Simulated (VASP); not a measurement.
# InP: forms and broadenings of the independent-particle spectrum

InP, F-43m (no. 216), 2 atoms in the cell. PBE, independent-particle dielectric function; PAW potentials In_d, P (PBE set).

## Input

INCAR.step1:
```
EDIFF = 1E-8 ; ENCUT = 300
ISMEAR = 0 ; KPAR = 4
LASPH = T ; LCHARG = F
LEPSILON = T ; LWAVE = F
PREC = Accurate ; SIGMA = 0.02
```

INCAR.step2, as INCAR.step1 but for:
```
- LEPSILON = T
- LWAVE = F
+ LWAVE = T
+ NBANDS = 41
```

INCAR.step3:
```
ALGO = None ; CSHIFT = 0.1
EDIFF = 1E-7 ; ENCUT = 300
ISMEAR = 0 ; ISTART = 1
KPAR = 4 ; LASPH = T
LCHARG = F ; LOPTICS = T
LWAVE = F ; NBANDS = 41
NEDOS = 2000 ; NELM = 1
PREC = Accurate ; SIGMA = 0.02
```

INCAR.step4, as INCAR.step3 but for:
```
+ LNABLA = T
```

INCAR.step5, as INCAR.step4 but for:
```
- LNABLA = T
+ IPEAD = 3
+ LPEAD = T
```

INCAR.step6, as INCAR.step5 but for:
```
- IPEAD = 3
+ IPEAD = 1
```

INCAR.step7 changes the same tag again: IPEAD = 4.

INCAR.step8, as INCAR.step7 but for:
```
- CSHIFT = 0.1
- IPEAD = 4
- LPEAD = T
+ CSHIFT = 0.3
```

INCAR.step9, as INCAR.step8 but for:
```
- CSHIFT = 0.3
+ CSHIFT = 0.03
```

INCAR.step10 changes the same tag again: CSHIFT = 0.5.

INCAR.step11, as INCAR.step10 but for:
```
- CSHIFT = 0.5
- ISMEAR = 0
+ CSHIFT = 0.1
+ ISMEAR = -5
```

INCAR.step12, as INCAR.step11 but for:
```
- ISMEAR = -5
- SIGMA = 0.02
+ ISMEAR = 0
+ SIGMA = 0.2
```

INCAR.step13, as INCAR.step12 but for:
```
- SIGMA = 0.2
+ OMEGAMAX = 12
+ SIGMA = 0.02
```

INCAR.step14, as INCAR.step13 but for:
```
- OMEGAMAX = 12
+ OMEGAMAX = 60
```

KPOINTS:
```
k-points
0
Gamma
  12 12 12
```

POSCAR:
```
InP
1.0
    0.0000000000      2.9305000000      2.9305000000
    2.9305000000      0.0000000000      2.9305000000
    2.9305000000      2.9305000000      0.0000000000
In P
1 1
Direct
    0.0000000000      0.0000000000      0.0000000000
    0.7500000000      0.7500000000      0.7500000000
```

Commands (each step's output is kept before the next begins):
```
cat potpaw_PBE.64/In_d/POTCAR potpaw_PBE.64/P/POTCAR > POTCAR
cp INCAR.step1 INCAR
mpirun -np 4 vasp_std > vasp.out
rm WAVECAR CHG
cp INCAR.step2 INCAR
mpirun -np 4 vasp_std > vasp.out
cp INCAR.step3 INCAR
mpirun -np 4 vasp_std > vasp.out
cp INCAR.step4 INCAR
mpirun -np 4 vasp_std > vasp.out
cp INCAR.step5 INCAR
mpirun -np 4 vasp_std > vasp.out
cp INCAR.step6 INCAR
mpirun -np 4 vasp_std > vasp.out
cp INCAR.step7 INCAR
mpirun -np 4 vasp_std > vasp.out
cp INCAR.step8 INCAR
mpirun -np 4 vasp_std > vasp.out
cp INCAR.step9 INCAR
mpirun -np 4 vasp_std > vasp.out
cp INCAR.step10 INCAR
mpirun -np 4 vasp_std > vasp.out
cp INCAR.step11 INCAR
mpirun -np 4 vasp_std > vasp.out
cp INCAR.step12 INCAR
mpirun -np 4 vasp_std > vasp.out
cp INCAR.step13 INCAR
mpirun -np 4 vasp_std > vasp.out
cp INCAR.step14 INCAR
mpirun -np 4 vasp_std > vasp.out
```

## Result

- Direct gap on the mesh (eV): 0.71
- Gap on the mesh (eV): 0.71
- Bands: 41

One ground state, settings moved in the last step alone:

| Settings | ε at zero frequency | Mean energy of the absorption, weighted by Im ε (eV) | Time (s) |
|---|---|---|---|
| longitudinal form, CSHIFT 0.1 | 12.14 | 4.77 | 3 |
| transversal form (LNABLA) | 13.23 | 4.86 | 3 |
| finite differences (LPEAD), order 3 | 11.21 | 4.84 | 6 |
| finite differences (LPEAD), order 1 | 10.63 | 4.96 | 5 |
| finite differences (LPEAD), order 4 | 11.24 | 4.83 | 9 |
| CSHIFT 0.3 | 11.92 | 4.83 | 3 |
| CSHIFT 0.5 | 11.57 | 4.90 | 3 |
| tetrahedron method | 11.22 | 4.87 | 3 |
| SIGMA 0.2 | 12.19 | 4.77 | 5 |
| OMEGAMAX 12, which cuts the spectrum short | 11.94 | 4.76 | 3 |
| OMEGAMAX 60 | 12.14 | 4.77 | 3 |

The mean energy covers the spectrum up to 12 eV.

On the same mesh, density-functional perturbation theory with local fields gives ε = 11.73.

Limits: Spin-orbit coupling is left out, which can matter with atoms this heavy.

VASP 6.6.1 took 196 s on 4 cores (Intel Xeon Platinum 8488C (Sapphire Rapids)), a shared host.
